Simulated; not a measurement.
Structure relaxation of CsAsF6

All numbers below come from an electronic-structure code, DFT PBE, scalar-relativistic, plane waves, PAW.

The start puts CsAsF6 on the sites of a reported ZrTiF6 cell (Fm-3m, No. 225), with Cs in place of Zr, As in place of Ti, at a guessed volume.

Input of the last, converged step (default PAW datasets):

```yaml
crystal:
  lattice:
    - [0.0, 4.7752778029, 4.7752778029]
    - [4.7752778029, 0.0, 4.7752778029]
    - [4.7752778029, 4.7752778029, 0.0]
  atoms:
    - { symbol: Cs, position: [0.0, 0.0, 0.0] }
    - { symbol: As, position: [0.5, 0.5, 0.5] }
    - { symbol: F, position: [0.3150211768, 0.3150211768, 0.6849788232] }
    - { symbol: F, position: [0.6849788232, 0.6849788232, 0.3150211768] }
    - { symbol: F, position: [0.6849788232, 0.3150211768, 0.3150211768] }
    - { symbol: F, position: [0.3150211768, 0.6849788232, 0.6849788232] }
    - { symbol: F, position: [0.3150211768, 0.6849788232, 0.3150211768] }
    - { symbol: F, position: [0.6849788232, 0.3150211768, 0.6849788232] }
basis:
  ecutwfc: 420
kpoints:
  mp_grid: { grid: [4, 4, 4] }
hamiltonian:
  xc: pbe
scf:
  occupations: { method: gaussian, width: 0.02 }
output:
  forces: true
  stress: true
  eigenvalues: true
relax:
  adjacent_minimum: "off"
  f_tol: 0.01
  max_steps: 80
  cell: { stress_tol: 0.05 }
```

Launched as:

```bash
dft run input.yaml --threads 1 --pin off --max-ram 2560MiB --backend cpu --events-out ev --progress --plain --runs-dir out
```

It took 29 s on 1 thread of Arm Neoverse V1, on a shared host, peak memory 0.46 GiB.

The program printed at the end:

```
SCF converged after 5 iterations
Free energy (F): -15379.935268 eV
Harris-Foulkes:  -15379.935268 eV  (|F-HF|=4.07e-10)
Internal energy: -15379.935268 eV  (E = F + TS)
E sigma→0 (E₀):  -15379.935268 eV
Fermi energy:    -0.403439 eV
--- Per-component energies (eV) ---
  E_band       = -929.861141
  E_kinetic    = 1482.235767
  E_local      = -10560.482116  (includes V_loc(G=0)·N_el)
  E_nonlocal   = -191.812192
  E_hartree    = 4677.912208
  E_xc         = -728.645228
  E_vxc        = -815.161908  (∫ρ·V_xc dr)
  E_paw        = -8114.394079  (= ΣΔE_a)
  E_vpaw       = -200.477106  (= ΣTr[D̂ρ^β])
  E_aug_tail   = 0.012439  (compensation charges beyond the density's cutoff)
  E_ewald      = -1944.762066
  E_smearing   =  0.000000  (= −TS)
  E_closure    =  0.000000  (closes the sum)
  Σ components = -15379.935268   (vs F -15379.935268, Δ=0.00e0)
--- Forces (eV/Å), atoms counted from 1 ---
  atom   1  Cs     0.00000000     0.00000000     0.00000000
  atom   2  As     0.00000000     0.00000000     0.00000000
  atom   3  F      0.00000000     0.00000000     0.00006265
  atom   4  F      0.00000000     0.00000000    -0.00006265
  atom   5  F      0.00006265     0.00000000     0.00000000
  atom   6  F     -0.00006265     0.00000000     0.00000000
  atom   7  F      0.00000000     0.00006265     0.00000000
  atom   8  F      0.00000000    -0.00006265     0.00000000
  max |Σ_I F_I| component: 2.30e-19 eV/Å
--- Stress (GPa, compression-positive) ---
        0.021582       0.000000       0.000000
        0.000000       0.021582       0.000000
        0.000000       0.000000       0.021582
  P = ⅓ Tr σ = 0.0216 GPa (0.216 kbar)
--- Relaxed structure (4 steps of the walk, 4 accepted, 2 SCFs on fresh bases) ---
  F+E_penalty+E_count = -15379.93526849 eV   max|allowed force component| = 6.265e-5 eV/Å   (the final SCF, on the basis selected at the relaxed cell)
  cell:  # Å, volume = 221.1519 Å³
    - [0.000000, 4.799768, 4.799768]
    - [4.799768, 0.000000, 4.799768]
    - [4.799768, 4.799768, 0.000000]
  atoms:
    - { symbol: Cs, position: [0.000000, 0.000000, 0.000000] }
    - { symbol: As, position: [0.5, 0.5, 0.5] }
    - { symbol: F, position: [0.315874, 0.315874, 0.684126] }
    - { symbol: F, position: [0.684126, 0.684126, 0.315874] }
    - { symbol: F, position: [0.684126, 0.315874, 0.315874] }
    - { symbol: F, position: [0.315874, 0.684126, 0.684126] }
    - { symbol: F, position: [0.315874, 0.684126, 0.315874] }
    - { symbol: F, position: [0.684126, 0.315874, 0.684126] }
```

Total energies depend on the potentials used, so only differences within one code and one set of settings carry meaning.

The result has space group Fm-3m (No. 225). Cs is coordinated by 6 F at 3.03 Å; As has 6 F at 1.77 Å; around F lie 1 As at 1.77 Å.

Against the elements it lies at -2.434 eV/atom. Formation energies are uncorrected and refer to the elements' standard structures at the same level (F₂ as a molecule).

A structure relaxed within its symmetry needn't be a true minimum.